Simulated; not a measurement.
# Two states of CrAuS₂

```xyz
4
Lattice="1.6921 2.9250 0.0029 -1.6905 2.9241 0.0021 -1.6896 0.9803 6.9457" Properties=species:S:1:pos:R:3 pbc="T T T"
Au   -0.1565    3.6729    3.5338
Cr   -1.6918    2.9880    6.8918
S     0.0103    3.9604    5.6252
S    -0.0449    3.9614    1.3907
```

Single point with r2SCAN. Cutoff 500 eV, PAW datasets, 6×6×3 (shifted by 0, 0.5, 0 steps) k mesh, fermi-dirac filling (width 0.0267 eV).

State A: no moments (no spin polarisation). State B: Cr2 up (collinear spin).

Question: Which state is lower, and how do they differ?

Answer: State B is lower by 437.2 meV an atom at zero smearing; in free energy at this smearing B lies -434.7 meV an atom from A.

```
state  free energy (meV/atom)  largest moment in a small sphere (μB)  net moment (μB/cell)  gap on mesh (eV)  pressure (GPa)  largest force (eV/Å)
    A                   434.7                                   0.00                  0.00             metal             5.6                  3.46
    B                     0.0                                   2.65                  3.00              0.80            14.4                  3.34
```

Origin: a strained cell with displaced atoms, so it need not be a known compound. Caveats: an odd or shifted mesh can miss the band edges, so this level's true gap may be smaller; no spin-orbit coupling, which can shift this gap by tenths of an eV; atoms or cell far from equilibrium; odd electron count without spin polarisation, so a magnetic state may lie lower; the k mesh is coarse if the cell is a metal.

Time and hardware: of two timed runs behind this (inputs of 4 atoms), the shorter needed 45 s of wall time and the longer 62 s, on one thread (processor not recorded). The program was a development build.
